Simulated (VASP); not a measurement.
# The (1 0 0) face of MgAu in VASP, part 3 of 4

How does the (1 0 0) face of MgAu behave as a surface? The start is a cell from a database of measured crystal structures.

VASP 6.6.1, plane waves and PAW; the level of theory is named at each step.

So far. Step 2 (The bulk reference): Energy at zero smearing: -6.86519 eV. Step 3 (Relaxing the slab): The run ended after 21 ionic steps, 0.059 eV below its first step, once the forces on the free atoms met EDIFFG = -0.03.

The database entry behind the starting cell differs from later determinations by our own check (0.1 to 0.3 % short, probably kX units), so it need not match the best structure at ambient conditions.

## (4) Vacuum level and density of states

Level of this step: PBEsol; plane waves and PAW (Mg, Au) (VASP).

A static run writes the electrostatic potential without exchange and correlation (LVHAR), which is flat in the vacuum and gives the level to count from. The dipole correction cancels the field that unlike faces would set up across the vacuum.

Contents of INCAR:

```
SYSTEM = MgAu
PREC = Normal
ENCUT = 300
EDIFF = 1E-06
NELM = 120
ISMEAR = 1
SIGMA = 0.1
LREAL = .FALSE.
ALGO = Fast
GGA = PS
NBANDS = 46
LORBIT = 11
LWAVE = .TRUE.
LCHARG = .TRUE.
IDIPOL = 3
LDIPOL = .TRUE.
DIPOL = 0.5 0.5 0.499
LVHAR = .TRUE.
LVACPOTAV = .TRUE.
LELF = .TRUE.
NEDOS = 1500
```

Contents of POSCAR:

```
MgAu
1.0
    3.2590000000      0.0000000000      0.0000000000
    0.0000000000      3.2590000000      0.0000000000
    0.0000000000      0.0000000000     26.4065000000
Mg Au
4 4
Direct
    0.5000000000      0.5000000000      0.2840209800
    0.5000000000      0.5000000000      0.4074375600
    0.5000000000      0.5000000000      0.5304914869
    0.5000000000      0.5000000000      0.6540345379
    0.0000000000      0.0000000000      0.3457292700
    0.0000000000      0.0000000000      0.4691458500
    0.0000000000      0.0000000000      0.5892088391
    0.0000000000      0.0000000000      0.7085469171
```

Contents of KPOINTS:

```
Automatic mesh
0
Gamma
8 8 1
0 0 0
```

PAW data sets: Mg and Au (PBE family, release 64).

Run with:

```
> mpirun -np 2 vasp_std
```

What it wrote:

```text
[banner, memory and clock lines left out]
running    2 mpi-ranks, on    1 nodes
 distrk:  each k-point on    2 cores,    1 groups
 distr:  one band on    1 cores,    2 groups

 POSCAR found type information on POSCAR MgAu
 POSCAR found :  2 types and       8 ions
 [... a notice as in an earlier step ...]

 LDA part: xc-table for (Slater+PW92), standard interpolation
 POSCAR, INCAR and KPOINTS ok, starting setup
 FFT: planning ... GRIDC
 FFT: planning ... GRID_SOFT
 FFT: planning ... GRID
 WAVECAR not read
 entering main loop
       N       E                     dE             d eps       ncg     rms          rms(c)
DAV:   1     0.199226586727E+03    0.19923E+03   -0.15251E+04  1396   0.598E+02
DAV:   2    -0.192411494901E+02   -0.21847E+03   -0.20204E+03  1636   0.154E+02
DAV:   3    -0.281434823877E+02   -0.89023E+01   -0.87763E+01  1664   0.306E+01
DAV:   4    -0.282449396499E+02   -0.10146E+00   -0.10142E+00  1718   0.355E+00
DAV:   5    -0.282468158166E+02   -0.18762E-02   -0.18761E-02  1610   0.473E-01    0.111E+01
RMM:   6    -0.267604978717E+02    0.14863E+01   -0.68026E+00  1594   0.100E+01    0.571E+00
RMM:   7    -0.371927213501E+02   -0.10432E+02   -0.21209E+00  1819   0.395E+00    0.118E+01
RMM:   8    -0.259586805370E+02    0.11234E+02   -0.91575E-01  1690   0.267E+00    0.357E+00
RMM:   9    -0.258008712194E+02    0.15781E+00   -0.21050E-01  1641   0.139E+00    0.166E+00
RMM:  10    -0.256795856463E+02    0.12129E+00   -0.53923E-02  1573   0.763E-01    0.553E-01
RMM:  11    -0.256732727821E+02    0.63129E-02   -0.92455E-03  1624   0.371E-01    0.264E-01
RMM:  12    -0.256718022569E+02    0.14705E-02   -0.29213E-03  1637   0.203E-01    0.101E-01
RMM:  13    -0.256717906786E+02    0.11578E-04   -0.38627E-04  1715   0.705E-02    0.497E-02
RMM:  14    -0.256717382417E+02    0.52437E-04   -0.11641E-04  1694   0.372E-02    0.184E-02
RMM:  15    -0.256717468988E+02   -0.86571E-05   -0.26816E-05  1720   0.178E-02    0.153E-02
RMM:  16    -0.256717550787E+02   -0.81799E-05   -0.13412E-05  1614   0.939E-03    0.989E-03
RMM:  17    -0.256717648415E+02   -0.97627E-05   -0.47683E-06  1425   0.556E-03    0.603E-03
RMM:  18    -0.256717721551E+02   -0.73137E-05   -0.36545E-06  1456   0.479E-03    0.317E-03
RMM:  19    -0.256717762102E+02   -0.40550E-05   -0.10404E-06  1370   0.271E-03    0.209E-03
RMM:  20    -0.256717823122E+02   -0.61020E-05   -0.40652E-07  1284   0.181E-03    0.106E-03
RMM:  21    -0.256717885696E+02   -0.62574E-05   -0.30107E-07  1297   0.170E-03    0.470E-04
RMM:  22    -0.256717934879E+02   -0.49184E-05   -0.11792E-07  1164   0.103E-03    0.564E-04
RMM:  23    -0.256717946797E+02   -0.11918E-05   -0.99215E-09   821   0.553E-04    0.423E-04
RMM:  24    -0.256717962554E+02   -0.15757E-05   -0.13130E-08   832   0.616E-04    0.257E-04
RMM:  25    -0.256717967480E+02   -0.49258E-06   -0.76305E-09   810   0.655E-04
|                                                                             |
|           W    W    AA    RRRRR   N    N  II  N    N   GGGG   !!!           |
|           W    W   A  A   R    R  NN   N  II  NN   N  G    G  !!!           |
|           W    W  A    A  R    R  N N  N  II  N N  N  G       !!!           |
|           W WW W  AAAAAA  RRRRR   N  N N  II  N  N N  G  GGG   !            |
|           WW  WW  A    A  R   R   N   NN  II  N   NN  G    G                |
|           W    W  A    A  R    R  N    N  II  N    N   GGGG   !!!           |
|                                                                             |
|     Did not find any points to average over, which means that no vacuum     |
|     field-free region was found. Please increase the size of  your cell     |
|     in the dimension of the dipole correction to obtain accurate            |
|     workfunction values.                                                    |
|                                                                             |

   1 F= -.25671797E+02 E0= -.25671139E+02  d E =-.197431E-02
 writing wavefunctions
```

The job ended after 19 s (2 MPI ranks of AMD EPYC 9R45, shared host; peak memory 0.27 GiB; 38 s of CPU time).

OUTCAR, selected parts (step 4):

```text
The static configuration has the point symmetry C_4v.

 Found     15 irreducible k-points:

   k-points           NKPTS =     15   k-points in BZ     NKDIM =     15   number of bands    NBANDS=     46

   NELECT =      52.0000    total number of electrons

 dipolmoment           0.000000      0.000000      0.079402 electrons x Angstroem

 E-fermi :   1.2558

 k-point     1 :       0.0000    0.0000    0.0000
  band No.  band energies     occupation
    ...
     22      -2.2002      2.00000
     23      -2.2002      2.00000
     24      -1.9414      2.00000
     25      -0.9621      2.00000
     26       0.2188      2.00000
     27       1.8120     -0.00000
     28       3.4960      0.00000
     29       4.6939      0.00000
     30       5.5652      0.00000
     31       6.0507      0.00000
    ...

 k-point     2 :       0.1250    0.0000    0.0000
  band No.  band energies     occupation
    ...
     22      -2.3337      2.00000
     23      -2.1910      2.00000
     24      -2.0400      2.00000
     25      -0.8486      2.00000
     26       0.4476      2.00000
     27       2.0727     -0.00000
     28       3.7596      0.00000
     29       4.9147      0.00000
     30       5.1425      0.00000
     31       5.8207      0.00000
    ...

  Total       -1.2715925     -1.2715925     -1.2950862      0.0000000      0.0000000      0.0000000
  in kB       -7.2640525     -7.2640525     -7.3982615      0.0000000      0.0000000      0.0000000
  external PRESSURE =      -7.3087888 kB  Pullay stress =       0.0000000 kB

 POSITION                                       TOTAL-FORCE (eV/Angst)
 -----------------------------------------------------------------------------------
      1.62950      1.62950      7.50000         0.000000     -0.000000      0.450210
      1.62950      1.62950     10.75900         0.000000      0.000000     -0.102159
      1.62950      1.62950     14.00842         0.000000      0.000000      0.005174
      1.62950      1.62950     17.27076         0.000000     -0.000000     -0.012127
      0.00000      0.00000      9.12950        -0.000000      0.000000     -0.319205
      0.00000      0.00000     12.38850         0.000000     -0.000000     -0.038365
      0.00000      0.00000     15.55894         0.000000      0.000000      0.013016
      0.00000      0.00000     18.71024         0.000000      0.000000      0.003457
 -----------------------------------------------------------------------------------
    total drift:                                0.000000      0.000000      0.000271

  FREE ENERGIE OF THE ION-ELECTRON SYSTEM (eV)
  ---------------------------------------------------
  free  energy   TOTEN  =       -25.6717967480 eV

  energy  without entropy=      -25.6698224387  energy(sigma->0) =      -25.67113864

 vacuum level on the upper side and lower side of the slab         6.074         4.720

[... 7 parts as in an earlier step ...]

[... 6 further parts left out ...]
```

This step gave:

```
electronic cycles                          : 25
Fermi energy                               : 1.256 eV
DOS at the Fermi level                     : 3.444 states/eV/cell
dipole moment                              : 0, 0, 0.07940 e·Å
vacuum levels                              : 6.074, 4.72 eV
work functions of the upper and lower face : 4.818, 3.464 eV
```

The density of states has structure finer than the step of the table below, so its rows give means over 0.5 eV, whole bins alone (the curve runs from -9.94 to 7.91 eV). Peaks (eV: height): total -5.30: 17.9, -4.88: 20.5, -4.18: 21.8, 7.84: 10.1; Mg s 4.89: 0.497, 5.45: 0.469, 6.15: 0.362, 7.77: 0.318; Mg p 5.73: 0.444, 6.01: 0.416, 6.71: 0.450, 7.56: 0.443; Au s -7.76: 0.821, -7.13: 1.10, -6.43: 1.20, -0.88: 0.836; Au p 0.46: 0.907, 2.78: 0.909, 6.08: 0.867, 7.84: 1.10.

Means over bins of 0.070 eV. Table of density of states by energy, zero at the Fermi level; means over each step; values in states/eV/cell:

```tsv
energy (eV)	total	Mg s	Mg p	Au s	Au p	Au d
-9.5	-7.8e-5	0	0	0	0	0
-9.0	0.130	0.0117	3.8e-4	0.0440	8.2e-4	1.6e-4
-8.5	0.473	0.0411	0.00246	0.156	0.00551	0.00168
-8.0	1.07	0.0838	0.0119	0.338	0.0223	0.0232
-7.5	0.620	0.0451	0.00942	0.194	0.0153	0.0327
-7.0	1.95	0.108	0.0390	0.547	0.0519	0.198
-6.5	3.09	0.139	0.0555	0.630	0.0821	0.826
-6.0	7.29	0.244	0.0843	0.472	0.104	4.24
-5.5	13.6	0.133	0.116	0.305	0.125	10.2
-5.0	15.8	0.0982	0.149	0.293	0.177	12.2
-4.5	17.8	0.0527	0.0857	0.224	0.115	15.0
-4.0	15.9	0.0484	0.0792	0.249	0.196	13.3
-3.5	9.16	0.0487	0.0445	0.252	0.141	7.43
-3.0	4.05	0.0623	0.0353	0.205	0.151	2.76
-2.5	2.49	0.0550	0.0575	0.331	0.159	1.07
-2.0	2.49	0.0364	0.0597	0.459	0.143	0.920
-1.5	2.17	0.0653	0.0792	0.245	0.237	0.533
-1.0	2.47	0.0809	0.0915	0.352	0.250	0.479
-0.5	2.34	0.0847	0.0977	0.214	0.317	0.411
0.0	2.89	0.0868	0.139	0.219	0.408	0.430
0.5	2.25	0.0561	0.0969	0.245	0.331	0.308
1.0	2.59	0.0882	0.122	0.155	0.363	0.252
1.5	2.94	0.113	0.140	0.245	0.411	0.334
2.0	3.39	0.107	0.159	0.291	0.549	0.383
2.5	2.51	0.0679	0.105	0.198	0.402	0.223
3.0	2.51	0.121	0.0925	0.225	0.376	0.255
3.5	3.55	0.143	0.119	0.237	0.454	0.307
4.0	3.08	0.121	0.161	0.245	0.397	0.250
4.5	4.44	0.197	0.181	0.203	0.452	0.373
5.0	4.69	0.282	0.230	0.247	0.539	0.475
5.5	5.86	0.339	0.269	0.211	0.480	0.432
6.0	5.00	0.259	0.256	0.163	0.547	0.406
6.5	5.60	0.171	0.323	0.141	0.441	0.425
7.0	6.15	0.135	0.341	0.138	0.500	0.379
7.5	5.44	0.126	0.298	0.119	0.424	0.409
```

The planar average of the electrostatic potential oscillates, so the rows of the table below give means over windows of 1 Å about each position, cut where the curve ends. Its maxima inside the range that stand out by 2 % of the span (Å: eV): 8.1: -3.41, 10.1: -3.40, 11.3: -3.44, 13.4: -3.54, 14.5: -3.95, 16.6: -2.80, 25.8: 4.82. Its minima: 7.5: -4.84, 9.1: -12.6, 10.7: -4.64, 12.4: -12.8, 14.0: -4.73, 15.6: -12.7, 18.6: -12.2.

Zero at the Fermi level. Planar average of the electrostatic potential against height; means over each step:

```tsv
height (Å)	planar average of the electrostatic potential (eV)
0	3.57
1	3.47
2	3.47
3	3.46
4	3.44
5	3.27
6	2.06
7	-2.77
8	-4.34
9	-10.9
10	-5.34
11	-4.15
12	-9.41
13	-7.47
14	-4.34
15	-8.14
16	-8.62
17	-3.95
18	-7.16
19	-8.65
20	3.02
21	4.72
22	4.81
23	4.82
24	4.82
25	4.82
26	4.67
```

Density of states in the PAW spheres, an atom over height of the layer and energy from the Fermi level.

Values in states/eV, 22 rows by 8 columns, each cell a mean:
```
0.05 0.25 0.04 0.24 0.04 0.27 0.05 0.31
0.08 0.29 0.05 0.23 0.06 0.28 0.06 0.24
0.07 0.34 0.05 0.25 0.05 0.26 0.05 0.16
0.08 0.31 0.06 0.36 0.06 0.31 0.04 0.32
0.03 0.14 0.03 0.18 0.03 0.11 0.01 0.15
0.06 0.29 0.04 0.24 0.04 0.31 0.03 0.36
0.03 0.30 0.02 0.32 0.02 0.37 0.03 0.52
0.04 0.53 0.04 0.51 0.04 0.50 0.03 0.40
0.02 0.16 0.01 0.21 0.02 0.20 0.02 0.63
0.03 0.34 0.03 0.46 0.02 0.75 0.02 2.42
0.03 0.75 0.03 0.63 0.03 1.34 0.03 5.58
0.03 2.52 0.03 2.47 0.03 2.03 0.05 4.96
0.03 4.15 0.03 3.96 0.04 4.23 0.07 3.40
0.05 4.61 0.05 4.26 0.05 3.79 0.06 2.61
0.07 4.06 0.06 2.84 0.06 3.13 0.09 1.66
0.07 3.26 0.08 3.85 0.08 3.59 0.06 0.42
0.06 1.62 0.10 2.11 0.09 1.97 0.10 0.36
0.02 0.52 0.08 1.10 0.10 0.97 0.08 0.28
0.02 0.25 0.04 0.33 0.04 0.27 0.04 0.10
0.02 0.24 0.05 0.33 0.06 0.27 0.04 0.08
0.01 0.09 0.01 0.07 0.01 0.06 0.02 0.03
0.01 0.11 0.03 0.13 0.04 0.14 0.02 0.03
```
Columns: height of the layer (Å) from 7.5 to 18.7 (not evenly spaced); rows upwards: energy from the Fermi level (eV) from -7.9 to 0.5.

Force by atom:

```tsv
atom	x (eV/Å)	y (eV/Å)	z (eV/Å)	size
Mg1	0.000	0.000	0.450	0.450
Mg2	0.000	0.000	-0.102	0.102
Mg3	0.000	0.000	0.005	0.005
Mg4	0.000	0.000	-0.012	0.012
Au5	0.000	0.000	-0.319	0.319
Au6	0.000	0.000	-0.038	0.038
Au7	0.000	0.000	0.013	0.013
Au8	0.000	0.000	0.003	0.003
```

Valence density in the ca plane at fractional y = 0.000, with atoms of Au within 0.2 Å of it. It is the smooth field of the valence electrons, not physical close to the nuclei.

Ten even steps from '0' (0.0 e/Å³) to '9' (4.3 e/Å³), each cell a mean:
```
00000000000000000000002687410003687310014786
00000000000000000000001343100001343100002343
00000000000000000000000011000000011000000110
00000000000000000000000000000000000000000000
00000000000000000000000000000000000000000000
00000000000000000000000122100000121100001221
00000000000000000000002465210002465210013564
00000000000000000000003698410013798410014897
```
Columns run along c (16.0 Å, from fractional 0.01 to 0.62 of the cell), rows up along a (3.3 Å). Atoms in or near the plane, at fractional coordinates: Au at (0.35, 0.00), Au at (0.47, 0.00), Au at (0.59, 0.00).

Electrostatic potential energy in the ca plane at fractional y = 0.000, with atoms of Au within 0.2 Å of it. With pseudopotentials it is smooth inside the atoms' cores, unlike the true potential.

Ten even steps from '0' (-63 eV) to '9' (5 eV), each cell a mean:
```
99999999999999999999995100389985100389973001
99999999999999999999998534699997434799996435
99999999999999999999999988999999888999999888
99999999999999999999999999999999999999999999
99999999999999999999999999999999999999999999
99999999999999999999999766899999767899998667
99999999999999999999996312589996212589985212
99999999999999999999984000279984000379972000
```
Columns run along c (16.0 Å, from fractional 0.01 to 0.62 of the cell; values clipped at the 3rd and 97th percentile), rows up along a (3.3 Å). Atoms in or near the plane, at fractional coordinates: Au at (0.35, 0.00), Au at (0.47, 0.00), Au at (0.59, 0.00).

ELF in the ca plane at fractional y = 0.000, with atoms of Au within 0.2 Å of it. It is the smooth field of the valence electrons, not physical close to the nuclei.

Ten even steps from '0' (0.00) to '9' (0.60), each cell a mean:
```
00000000000101245666655200454455100454454101
00000000000011356777666544654456544654456445
00000000011012357898765555555455555554455555
00000000022012468999865444444444444444444444
00000000023012468999765444554455444454455444
00000000001012357888765555655455555554456555
00000000000111246676656312554455312554455212
00000000000101245666555100354454000354453050
```
Columns run along c (16.0 Å, from fractional 0.01 to 0.62 of the cell), rows up along a (3.3 Å). Atoms in or near the plane, at fractional coordinates: Au at (0.35, 0.00), Au at (0.47, 0.00), Au at (0.59, 0.00).

The map of layer states is cut here 0.5 eV above the Fermi level, so it leaves out the states above that.

The vacuum level lies 4.82 eV above the Fermi level at the upper face; the two faces differ by 1.35 eV, the step that the slab's dipole of 0.079 e·Å makes.

VASP counts the dipole in electrons times Å, so a positive number points the physical dipole along −c.

The program found no field-free point at its default tolerance, but its printed level agrees with the flat part of the planar average.

On this mesh the fine structure of the density of states is sampling noise, and high empty states may be cut by the number of bands.

## (5) Tunnelling image, filled states within 1.5 eV

A partial density over this window, at constant height above the top atom, is the Tersoff-Hamann picture of a tunnelling image.

Contents of INCAR:

```
SYSTEM = MgAu
PREC = Normal
ENCUT = 300
EDIFF = 1E-05
NELM = 120
ISMEAR = 1
SIGMA = 0.1
LREAL = .FALSE.
ALGO = Fast
GGA = PS
NBANDS = 46
LWAVE = .FALSE.
LCHARG = .FALSE.
ISTART = 1
LPARD = .TRUE.
NBMOD = -3
EINT = -1.5 0
LSEPB = .FALSE.
LSEPK = .FALSE.
```

POSCAR is that of step 4.

KPOINTS is that of step 4.

The run starts from files that an earlier step left in the folder.

Run with:

```
> mpirun -np 2 vasp_std
```

What it wrote:

```text
[banner, memory and clock lines left out]
running    2 mpi-ranks, on    1 nodes
 distrk:  each k-point on    2 cores,    1 groups
 distr:  one band on    1 cores,    2 groups

 POSCAR found type information on POSCAR MgAu
 POSCAR found :  2 types and       8 ions
|                                                                             |
|               ----> ADVICE to this user running VASP <----                  |
|                                                                             |
|     You enforced a specific xc type in the INCAR file but a different       |
|     [... a line on the potential file left out ...]
|     I HOPE YOU KNOW WHAT YOU ARE DOING!                                     |
|                                                                             |

 LDA part: xc-table for (Slater+PW92), standard interpolation
 found WAVECAR, reading the header
 POSCAR, INCAR and KPOINTS ok, starting setup
 FFT: planning ... GRIDC
 FFT: planning ... GRID_SOFT
 FFT: planning ... GRID
 reading WAVECAR
 the WAVECAR file was read successfully
Calculating partial charge density.
NDMOD =  -3
Energy range w.r.t. Fermi energy from INCAR:   -1.500   0.000
Efermi =    1.256
No KPOINTS given: use all of them.

*****************************************************
* Parameters from pardens
*****************************************************

NBMOD is set to  -3
Selected energy range (EINT)   -0.2442   1.2558
Selected all k-points to calculate charge density.
k-point no.    1; bands inside the range    1
  26
k-point no.    2; bands inside the range    1
  26
k-point no.    3; bands inside the range    1
  26
k-point no.    4; bands inside the range    3
  25  26  27
k-point no.    5; bands inside the range    2
  27  28
k-point no.    6; bands inside the range    1
  26
k-point no.    7; bands inside the range    0

k-point no.    8; bands inside the range    3
  25  26  27
k-point no.    9; bands inside the range    3
  26  27  28
k-point no.   10; bands inside the range    1
  25
k-point no.   11; bands inside the range    1
  25
k-point no.   12; bands inside the range    3
  25  26  27
k-point no.   13; bands inside the range    1
  24
k-point no.   14; bands inside the range    3
  23  24  25
k-point no.   15; bands inside the range    6
  21  22  23  24  25  26
Finished calculating partial charge density.
VASP will stop now.
```

Elapsed: 1 s, on 2 MPI ranks; 1.2 s of CPU time.

Parts of OUTCAR (step 5):

```text
   NELECT =      52.0000    total number of electrons

[... 8 parts as in an earlier step ...]

[... 2 further parts left out ...]
```

Local density of states in the window along a and b. Constant height, 2.5 Å above the top atom.

Ten even steps from '0' (4.43 × 1e-4 e/Å³) to '9' (9.10 × 1e-4 e/Å³), each cell a mean:
```
9999877654433333334456778999
9998876554433222334455678899
8888766544332222233445667888
7777665443322222223344566777
6666554433222111222334455666
5555544332211111112233445555
5544433222111101111222334445
4443332211100000001112233344
3333322111000000000111223333
3332222110000000000011222233
3332221110000000000011122233
3332221110000000000011122233
3333222111000000000111222333
4433332211100000001112233334
4444433221111000111122334444
5555443322211111112223344555
6666554433221111122334455666
7777655443322222223344556777
8887766544332222233445667788
9988776554333222333455677889
9998876654433333334456678899
9999877654433333334456778999
```
Columns: along a (fractional) from 0 to 0.964; rows upwards: along b (fractional) from 0 to 0.964.

[end of part 3 of 4]

[Lines on the potential files, build, host, timing and source positions are cut from VASP's logs without a mark.]

[Logs are printed without paths, hosts, clocks, repeated set-up lines and the standing remarks that a program may print on its own settings, such as how far it seeks lower states.]

[Hosts, paths, dates, database ids (printed as entryN), source tags and the programs' standing remarks are cut or masked in the printed files.]

[In band tables of VASP the shares of atoms and orbitals are scaled to a sum of 1 inside the atoms' spheres.]

[Runs that stopped without an error message from VASP are left out.]
